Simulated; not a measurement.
An input:

```yaml
crystal:
  lattice:
    - [-1.9466534576, 1.9468251316, 1.4053282216]
    - [1.9468251316, -1.9466534576, 1.4053282216]
    - [3.5561213507, 3.5561213507, -1.4050138004]
  atoms:
    - { symbol: Nb, position: [0.0001905207, 0.9998094793, 0.0] }
    - { symbol: Nb, position: [0.7498094793, 0.2501905207, 0.5] }
hamiltonian:
  xc: revpbe
  pseudopotentials:
    kind: paw
    paw:
      Nb: "pseudopotentials/Nb.paw"
basis:
  ecutwfc: 420
  fft_grid_basis: typed
kpoints:
  mp_grid: { grid: [15, 15, 7], shift: [0, 0, 0] }
magnetization:
  spin_polarized: false
scf:
  occupations: { method: fermi_dirac, width: 0.1 }
  lower_state_search: "off"
output:
  stress: true
```

Terminal output

```
Engine: dft, aarch64-unknown-linux-gnu
Pseudopotentials: kind: paw
Pseudopotential: Nb, paw, valence charge 13, recommended cutoff 420 eV (normal) 
Functional definition: revPBE
  parameter kappa = 1.245
  parameter beta = 0.06672455060314922
  exchange = pbe_x(kappa = kappa, mu = beta*pi^2/3)
  correlation = pbe_c(beta = beta)
Crystal: 2 atoms, lattice volume = 38.916 Å³
Basis set: ecut = 420 eV, 773 PW (Γ)
Bands: 17, of which v1, the nominal top of the filled ones, is band 13 counted from 1 (12 counted from 0)
Symmetry: 4 space group operations
Space group: C2/c (ITA 15), of the structure as read, at distance tolerance 3.4e-5 Å
k-points: 424 of 1575
Non-local potential: Nb, projectors of the file, l = 0: 3, l = 1: 2, l = 2: 2, l = 3: 1
PAW form: soft (Blöchl's): semilocal exchange-correlation on the pseudo side does not see the compensation charge
PAW frozen core: Nb, regenerated for the run's functional, and the local potential with it (the file was generated under x = pbe(κ = 0.804, μ = 0.2195149727645171), c = pbe(β = 0.06672455060314922))
PAW one-centre angular grid: Nb, 590 points (default); XC on 64 Gauss nodes
Initial density: superposition of atomic densities (neutral atoms: chi_scale 0, normalization atom), corrected by the library's trained network
Initial wavefunctions: pseudopotential atomic-orbital guess
Functional: x = revpbe(κ = 1.245, μ = 0.2195149727645171), c = pbe(β = 0.06672455060314922)
SCF iter   1: F=—  HF=-9114.110360 eV  |F-HF|=—  |Δ(HF+E_count)|=         —  Δρ=4.09e-3  dr2=3.77e-3  ethr=1.77e-3  ⟨swp⟩=5.0  Hψ=31405  notcnv=0
SCF iter   2: F=—  HF=-9114.110638 eV  |F-HF|=—  |Δ(HF+E_count)|=   2.78e-4  Δρ=2.36e-3  dr2=1.36e-3  ethr=1.45e-5  ⟨swp⟩=1.7  Hψ=11911  notcnv=0
SCF iter   3: F=—  HF=-9114.110614 eV  |F-HF|=—  |Δ(HF+E_count)|=   2.41e-5  Δρ=2.71e-4  dr2=2.51e-5  ethr=5.24e-6  ⟨swp⟩=2.2  Hψ=9919  notcnv=0
SCF iter   4: F=—  HF=-9114.110607 eV  |F-HF|=—  |Δ(HF+E_count)|=   6.52e-6  Δρ=5.83e-5  dr2=1.06e-6  ethr=9.64e-8  ⟨swp⟩=2.1  Hψ=12714  notcnv=0
iter 5 did not close the SCF: its close was put off for the readings that it lacked (scf_convergence_deferred on its scf_iter line)
SCF iter   5: F=-9114.110607 eV  HF=-9114.110607 eV  |F-HF|=2.43e-8  |Δ(HF+E_count)|=   1.18e-7  Δρ=1.63e-5  dr2=6.83e-8  ethr=4.08e-9  ⟨swp⟩=2.4  Hψ=11165  notcnv=0
SCF iter   6: F=-9114.110607 eV  HF=-9114.110607 eV  |F-HF|=9.02e-10  |Δ(HF+E_count)|=   2.99e-9  Δρ=2.62e-6  dr2=1.88e-9  ethr=2.63e-10  ⟨swp⟩=1.9  Hψ=24627  notcnv=0
SCF 1 converged in 6 iterations: F = -9114.110607 eV  dr2 = 1.88e-9
SCF converged after 6 iterations
Free energy (F): -9114.110607 eV
Harris-Foulkes:  -9114.110607 eV  (|F-HF|=9.02e-10)
Internal energy: -9114.030765 eV  (E = F + TS)
E sigma→0 (E₀):  -9114.070686 eV
Entropy (-TS):   -0.079842 eV (-39.921 meV/atom)
Fermi energy:    16.478431 eV
--- Per-component energies (eV) ---
  E_band       = -174.381301
  E_kinetic    = 785.322034
  E_local      = -1483.870240  (includes V_loc(G=0)·N_el)
  E_nonlocal   = 238.116353
  E_hartree    = 461.800392
  E_xc         = -349.946569
  E_vxc        = -423.857443  (∫ρ·V_xc dr)
  E_paw        = -6155.938379  (= ΣΔE_a)
  E_vpaw       = -213.691408  (= ΣTr[D̂ρ^β])
  E_aug_tail   = 0.000014  (compensation charges beyond the density's cutoff)
  E_ewald      = -2609.390587
  E_core_change = -0.123784  (= ΣΔE_core)
  E_smearing   = -0.079842  (= −TS)
  E_closure    = 0.000000  (closes the sum)
  Σ components = -9114.110607   (vs F -9114.110607, Δ=0.00e0)
--- Stress (GPa, compression-positive) ---
       -5.793941       0.234548       0.022037
        0.234548      -5.793941       0.022037
        0.022037       0.022037      -5.756868
  P = ⅓ Tr σ = -5.7816 GPa (-57.816 kbar)
```

The revPBE equation of state behind this (2 atoms in its input) took 6.1 s (wall time) on 2 threads (processor not recorded). The program was a development build.
